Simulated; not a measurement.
Strain and the gap of BaO (rocksalt)

BaO (rocksalt), relaxed with r2SCAN. Space group Fm-3m (No. 225), cubic; conventional cell a = 5.544 Å, 21.30 Å³ an atom. Ba has 6 O at 2.77 Å; O has 6 Ba at 2.77 Å.

The axes x, y and z are those of this cell:
```
CELL_PARAMETERS angstrom
0.00000 2.77194 2.77194
2.77194 0.00000 2.77194
2.77194 2.77194 0.00000
ATOMIC_POSITIONS crystal
Ba 0.00000 0.00000 0.00000
O 0.50000 0.50000 0.50000
```

Unstrained: The PBE gap is direct at X: 2.050 eV. With r2SCAN the gap is 2.376 eV and direct, at X. HSE06 gives a direct gap of 3.322 eV at X. Meshes: PBE 8×8×8, r2SCAN 8×8×8, HSE06 6×6×6. Strains are changes of length per length, and xy shears are angles. After each strain the atoms were relaxed again with r2SCAN within the symmetry that the strain leaves, so tilts or polar shifts that break it weren't tested; points keep the names that they have in the unstrained zone. The values are computed, spin-unpolarised, and not measurements.

Changes of the least gap in eV (an overlap counts as a negative gap):
```csv
strain,volume change (%),space group,PBE,r2SCAN,HSE06,G0W0@PBE (mesh),"energy rise, r2SCAN (meV/atom)"
"epitaxial -4.0 % in the xy plane, free normal strain +3.25 %",-4.8,I4/mmm,-0.390,-0.401,-0.388,-0.43,36.8
uniaxial +1.0 % along [111],+1.0,R-3m,+0.032,+0.033,+0.032,+0.04,0.8
"epitaxial +3.0 % in the plane normal to [111], free normal strain -2.67 %",+3.3,R-3m,+0.100,+0.103,+0.100,+0.10,14.7
isotropic +4.0 % on every length,+12.5,Fm-3m,+0.309,+0.312,+0.305,+0.33,63.1
"xy shear, engineering strain (angle) -5.0 %",-0.1,Immm,-0.005,-0.005,-0.006,-0.01,5.8
```
Unstrained, G0W0@PBE with 177 empty bands, a screening cutoff of 150 eV and a 4×4×4 mesh gives 3.17 eV on its mesh; the band count follows the volume. G0W0 values are finite-basis, finite-mesh values.

Epitaxial -4.0 % in the xy plane, free normal strain +3.25 %. HSE06: the gap goes from 3.322 to 2.934 eV (-0.388 eV). Stress change with r2SCAN, compression positive: xx +7.64, yy +7.64, zz +0.02 GPa.

Uniaxial +1.0 % along [111], other directions held. HSE06: the gap goes from 3.322 to 3.354 eV (+0.032 eV). Stress change with r2SCAN, compression positive: xx -0.74, yy -0.74, zz -0.74, xy -0.24, xz -0.24, yz -0.24 GPa.

Epitaxial +3.0 % in the plane normal to [111], free normal strain -2.67 %. HSE06: the gap goes from 3.322 to 3.422 eV (+0.100 eV). Stress change with r2SCAN, compression positive: xx -2.40, yy -2.40, zz -2.40, xy +1.20, xz +1.20, yz +1.20 GPa.

Isotropic +4.0 % on every length. HSE06: the gap goes from 3.322 to 3.627 eV (+0.305 eV). Stress change with r2SCAN, compression positive: xx -6.82, yy -6.82, zz -6.82 GPa. For HSE06, dE_g/d ln V = 2.6 eV over this step.

Xy shear, engineering strain (angle) -5.0 %. HSE06: the gap goes from 3.322 to 3.316 eV (-0.006 eV); the edges move from X to X → X [(1/2, 0, 1/2)]; least and direct gap lie within 0.04 eV, so its kind isn't settled. Stress change with r2SCAN, compression positive: xx -0.01, yy -0.01, zz -0.12, xy +1.74 GPa.

Spin-orbit coupling is left out.

The meshes of the hybrids are coarse, so their gaps aren't converged to the digits shown.

Time and hardware: 24 timed runs behind this (inputs of 2 atoms) took 4.1 s to 4.5 min of wall time each (median 25 s), on 2 threads (processor not recorded). Of these: PBE single point (6 runs), 4.1 to 6.4 s each; r2SCAN single point (6 runs), 7.8 to 12 s each; HSE06 single point (6 runs), 3.5 to 4.5 min each. The times give a sense of scale, and aren't a controlled comparison. The program was a development build.
